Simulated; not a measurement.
MoSe2, 3 atoms in the cell. It takes space group C2/m (No. 12, monoclinic). The conventional cell has a = 6.623 Å, b = 4.060 Å, c = 4.670 Å, α = 90.00°, β = 90.04°, γ = 90.00°. Mo (site symmetry 2/m) is surrounded by 6 Se at 2.47 to 2.74 Å. Se (site symmetry m) has 3 Mo at 2.47 to 2.74 Å as nearest neighbours. The cell comes from a database or a generator and needn't be the stable form of this composition.

```yaml
Program: an electronic-structure code
Task: single point
Functional: HSE06 form with a typed share of exact exchange
Potentials_or_basis: built-in PAW
Cutoff: "420 eV (not typed: the program's choice for these potentials)"
k_mesh: 4 × 4 × 3
Occupations: fermi-dirac, width 0.05 eV
Spin: no spin polarisation
Screening_1/Å: 0.6
Share_of_exact_exchange: 0.25
```

Potentials or basis: built-in PAW.

Command:

```console
$ dft run input.yaml --threads 2 --pin off --max-ram 5632MiB --backend cpu --events-out ev --progress --plain --runs-dir out
```

Hardware: 2 threads of Arm Neoverse V2, on a shared host.

**Question.** Estimate the wall time of this run.

**Answer.** It took 27 s on 2 threads of Arm Neoverse V2, on a shared host, peak memory 1 GiB. Counts: scf iterations 33, plane waves 1211, k points 17, bands 28.
